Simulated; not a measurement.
# YPb3: the change of pressure and formation energy with volume per atom

All results are calculated. Plane-wave density functional theory, PAW datasets, Gaussian smearing 0.05 eV: one cell in which all forces lie under 0.002 eV/angstrom; stress (xx yy zz yz xz xy) and pressure positive in compression; site moments are of spin alone; formation energy from the elements run alike, uncorrected.

Cell of the first row (space group Pm-3m, No. 221):
```
cell vectors (Å)
   4.8071     0.0000     0.0000
   0.0000     4.8071     0.0000
   0.0000     0.0000     4.8071
atoms (fractions of the cell vectors)
Y   0.00000  0.00000  0.00000
Pb  0.00000  0.50000  0.50000
Pb  0.50000  0.50000  0.00000
Pb  0.50000  0.00000  0.50000
```

Settings of every row: paw set soft_2; functional PBE; spin treatment none; moment partition spheres; spin axis none; wave cutoff 420 eV; k mesh 8x8x8; SCF start atoms; lower state search light; symmetry use detected.

Atom first moment, atom hubbard u: 0 on all atoms.

Limits: formation energy without spin-orbit coupling on heavy elements.

```
row  volume per atom (Å³)  pressure (GPa)  formation energy (eV per atom)
  1                27.771           3.169                         -0.2758
  2                28.212           2.207                         -0.2832
  3                28.328           1.968                         -0.2847
  4                28.699           1.232                         -0.2884
  5                  28.8           1.042                         -0.2891
  6                29.388          -0.002                          -0.291
  7                29.975          -0.936                         -0.2892
  8                30.563          -1.769                         -0.2842
  9                31.445               ?                               ?
 10                32.326          -3.759                         -0.2532
```

Question: what pressure and formation energy should row 9 give?

Worked fit of pressure. Take u = (V_r/V)^(2/3) − 1 with V_r = 28.8 Å³ an atom, which is twice the finite (Eulerian) strain; such expansions in the strain, on which the Birch-Murnaghan equation of state is built, carry the rest volume and the bulk modulus. The shown rows have u = 0.02455, 0.01385, 0.01108, 0.00234, 0, -0.01338, -0.02631, -0.03884, -0.07411. Least squares give pressure = 1.0416 + 81.03 × u + 226.71 × u² + 99.7 × u³ GPa; a parabola predicts inner rows, each left out in turn, worse (root mean square 0.0027 against 0.00085 GPa). The rows lie off it by 0.000, -0.001, 0.001, 0.000, 0.000, 0.000, -0.001, 0.000, 0.000. The pressure vanishes at u = -0.0134, or V = 29.39 Å³ an atom, and there the bulk modulus at fixed shape and fractions is B = −V dP/dV = (2/3)(1 + u) dP/du = 49.4 GPa. The withheld row has u = -0.05689, so the fit gives 1.0416 + 81.03 × (-0.05689) + 226.71 × (-0.05689)² + 99.7 × (-0.05689)³ = -2.853 GPa.

The calculation gave -2.849 GPa. The fit lies 0.004 GPa (0.058 % of the column's range) below it; its largest miss of a shown row is 0.001 GPa.

Worked fit of formation energy. Take u = (V_r/V)^(2/3) − 1 with V_r = 28.8 Å³ an atom, which is twice the finite (Eulerian) strain; such expansions in the strain, on which the Birch-Murnaghan equation of state is built, carry the rest volume and the bulk modulus. The shown rows have u = 0.02455, 0.01385, 0.01108, 0.00234, 0, -0.01338, -0.02631, -0.03884, -0.07411. Least squares give formation energy = −0.28912 + 0.2797 × u + 10.61 × u² + 3.99 × u³ eV per atom; a parabola predicts inner rows, each left out in turn, worse (root mean square 0.00011 against 2e-05 eV per atom). All shown rows lie on it to the printed digit. The withheld row has u = -0.05689, so the fit gives −0.28912 + 0.2797 × (-0.05689) + 10.61 × (-0.05689)² + 3.99 × (-0.05689)³ = -0.2714 eV per atom.

The calculation gave -0.2714 eV per atom. The fit meets it to the printed digit.

Time and hardware: 10 timed runs behind this (PBE single point; inputs of 4 atoms) needed 3.8 to 7.4 s of wall time each (median 4 s), on 2 threads of Arm Neoverse V2 (where recorded). Some hosts were shared, so the times are rough. The program was a development build.
